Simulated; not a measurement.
```yaml
crystal:
  lattice:
    - [4.7421255282, 0.0, 0.0]
    - [0.0, 4.7421255282, 0.0]
    - [0.0, 0.0, 4.7421255282]
  atoms:
    - { symbol: Sm, position: [0.0, 0.0, 0.0] }
    - { symbol: In, position: [0.0, 0.5, 0.5] }
    - { symbol: In, position: [0.5, 0.5, 0.0] }
    - { symbol: In, position: [0.5, 0.0, 0.5] }
basis:
  ecutwfc: 420
  ecutrho_ratio: 4
kpoints:
  mp_grid: { grid: [8, 8, 8] }
hamiltonian:
  xc: pbe
scf:
  occupations: { method: gaussian, width: 0.05 }
output:
  forces: true
  stress: true
  eigenvalues: true
```

Q: What does this input ask for?

A: It asks for a single-point calculation of SmIn3 with PBE (scalar-relativistic), a cutoff of 420 eV (density cutoff 4 times that), a Γ-centred 8×8×8 mesh and Gaussian smearing of 0.05 eV, without spin polarisation. Forces, stress and eigenvalues are wanted.

Q: How large is the problem?

A: 55 valence electrons, 2103 plane waves at Γ, 48 symmetry operations and 35 irreducible k-points; it took 12 SCF iterations in all.

Launched as:
```sh
dft run input.yaml --threads 2 --pin off --max-ram 2662MiB --backend cpu --events-out ev --progress --plain --runs-dir out
```

Q: About how long does the run take on 2 threads of Arm Neoverse V1, with other jobs on the host, and how much memory does it need?

A: About 4.6 s, with a peak of 0.43 GiB.

The start was a prototype's sites filled with these elements; the Crystallography Open Database holds the compound in this structure.

This is a comparison run: without spin polarisation an open f shell isn't in its ground state, so the input isn't a model for production.
